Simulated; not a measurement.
# SbS from its elements: all-electron against pseudopotential results

```
CELL_PARAMETERS angstrom
4.03740 0.00245 0.00642
0.05619 4.84730 -0.05283
0.40664 0.95242 10.26516
ATOMIC_POSITIONS crystal
Sb 0.26289 0.81200 0.42553
Sb 0.73711 0.18800 0.57447
S 0.76476 0.43481 0.36374
S 0.23524 0.56519 0.63626
```

The cell comes from a relaxation on PAW files under the same functional, begun from a database entry that needn't be the ground state.

Computed with an electronic-structure code; functional r²SCAN, scalar-relativistic. Settings: a Γ-centred 9×7×4 k mesh, Fermi–Dirac smearing of 0.05 eV, no spin polarisation. Methods: LAPW: all electrons, basis error target 0.5 meV/atom; PAW: frozen-core files, cutoff 500 eV; crystal datasets: all electrons, by PAW datasets that the program makes for each cell.

The elements are taken as S S6 rings, Sb A7, each relaxed on PAW files under the same functional and computed by the same method as the compound; zero-point and thermal terms are left out. The functional lacks long-range dispersion, which matters for the layered or molecular reference states. S6 rings stand in for α-S8.

Spin–orbit coupling is left out, which matters for the heavy atoms. The PAW files were made under PBE.

Q: What is the formation energy by LAPW, and how far do the other methods lie from it?

A: -0.053 eV/atom; PAW -0.8 meV/atom; crystal datasets +0.1 meV/atom. The compound is bound against these elements; other compounds of the system weren't compared.

Q: Give the LAPW value for one formula unit in kJ/mol.

A: -0.053 eV/atom × 2 atoms × 96.485 kJ/(mol·eV) = -10.2 kJ/mol, at zero temperature and without zero-point motion.

Timing: 3 timed runs behind this (inputs of 4 atoms) needed 61 s to 4.9 min of wall time each, on one thread of Intel Xeon Platinum 8488C (Sapphire Rapids). Launch command: `dft run input.yaml --threads 1 --pin off --max-ram 3072MiB --backend cpu --events-out ev --progress --plain --runs-dir out`. The hosts were shared with other jobs. The program was a development build.
